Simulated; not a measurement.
Computed with DFT PBE, scalar-relativistic, plane waves, PAW. All cells share a 420 eV cutoff and Γ-centred k meshes spaced at most about 0.3 Å⁻¹ (about 0.25 or finer for metals, 2π included). Collinear spin in cells that started with moments and kept them past the coarse steps, no spin elsewhere.

The zero of energy is the elements' standard structures at the same level (N₂ as a molecule); no fitted shifts are applied.

A relaxed structure of LaN has 15.96 Å³/atom, −0.69 eV/atom against the elements, no gap on its mesh:

```
La N
1.0
     3.17191    0.00000    0.00000
     0.00000    3.17191    0.00000
     0.00000    0.00000    3.17191
La N
1 1
Direct
  0.00000 0.00000 0.00000
  0.50000 0.50000 0.50000
```

Question: Predict cell, energy and gap of EuN with the same space group and Wyckoff sites.

Answer: EuN has a = 3.073 Å: 14.51 Å³/atom, −0.41 eV/atom against the elements, no gap on its mesh, a net moment of 3.00 μB/atom. The volume per atom changes by -9.1 % and the formation energy by +0.27 eV/atom (from unrounded values). The moments change too, so the valence or magnetic state isn't the same. Covalent radii: La 2.07 Å, Eu 1.98 Å; electronegativities 1.10 and 1.20. The cell follows the size of the atom. Eu is surrounded by 8 N at 2.66 Å and 6 Eu at 3.07 Å; N has 8 Eu at 2.66 Å and 6 N at 3.07 Å.

```
Eu N
1.0
     3.07292    0.00000    0.00000
     0.00000    3.07292    0.00000
     0.00000    0.00000    3.07292
Eu N
1 1
Direct
  0.50000 0.50000 0.50000
  0.00000 0.00000 0.00000
```

The two cells were relaxed from separate starts that ended on the same group and sites; neither need be the stable form of its compound. The 4f shell of Eu is treated without a Hubbard U, which places its levels poorly. Another magnetic order may lie lower. Cells relaxed within their symmetry can be saddle points.

Of two of the runs behind this (PBE cell relaxation; inputs of 2 atoms), the shorter took 27 s of wall time and the longer 89 s, on one thread of Arm Neoverse V1. Launch command: `dft run input.yaml --threads 1 --pin off --max-ram 2048MiB --backend cpu --events-out ev --progress --plain --runs-dir out`. The hosts were shared with other jobs. The program was a development build.
